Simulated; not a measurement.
The calculation used DFT PBE, scalar-relativistic, plane waves, PAW. Settings: cutoff 420 eV, Γ-centred meshes spaced at most about 0.3 Å⁻¹, and about 0.25 Å⁻¹ or finer for metals (2π included), Gaussian smearing. No spin polarisation.

The zero of energy is the elements' standard structures at the same level; no fitted shifts are applied.

All energies are static (0 K, no zero-point motion). Only the structures computed here compete, so a lower one can exist. Weakly bound directions are ill-defined at this level, which has no dispersion term. Spin–orbit coupling, which can matter for W, is left out. Kohn–Sham gaps at this level usually fall short of measured ones. The reference form of S is held partly by dispersion forces, which this level lacks.

A search for WS3 gave 9 distinct relaxed structures. Coordination counts S atoms around W (those within 1.25 times the shortest such distance or 1.15 times the sum of covalent radii; a plus sign parts nearer from farther groups). Cells relaxed within their symmetry can be saddle points.

Q: What is the best candidate for WS3?

A: The one with space group P6_3 (No. 173), reached from: a relaxed cell, shaken at random and relaxed again. It has a = 9.869 Å, c = 2.946 Å, 31.1 Å³/atom, a gap of 0.82 eV on the mesh. W is surrounded by 3 S at 2.29 Å, 3 S at 2.48 Å and 2 W at 2.95 Å; S has 1 W at 2.29 Å and 1 W at 2.48 Å. Its energy over the elements is −0.372 eV/atom. It lies below the elements, which doesn't yet make it stable against other compounds or structures. An observed structure of this formula, if there is one, may be missing.

```
CELL_PARAMETERS angstrom
9.86888 0.00000 0.00000
-4.93444 8.54670 0.00000
0.00000 0.00000 2.94643
ATOMIC_POSITIONS crystal
W 0.33333 0.66667 0.21144
W 0.66667 0.33333 0.71144
S 0.54510 0.82178 0.76204
S 0.27668 0.45490 0.76204
S 0.17822 0.72332 0.76204
S 0.45490 0.17822 0.26204
S 0.72332 0.54510 0.26204
S 0.82178 0.27668 0.26204
```

Q: How much higher is the Cmmm structure with 17.9 Å³/atom and coordination W 6 (reached from: random cell)?

A: 180 meV/atom. It has no gap on its mesh.

Q: How much higher is the P6_3/mmc structure with 15.8 Å³/atom and coordination W 5+6 (reached from: Na3As type (P6_3/mmc))?

A: 0.66 eV/atom. It has the anti-Na3As type. It has no gap on its mesh.
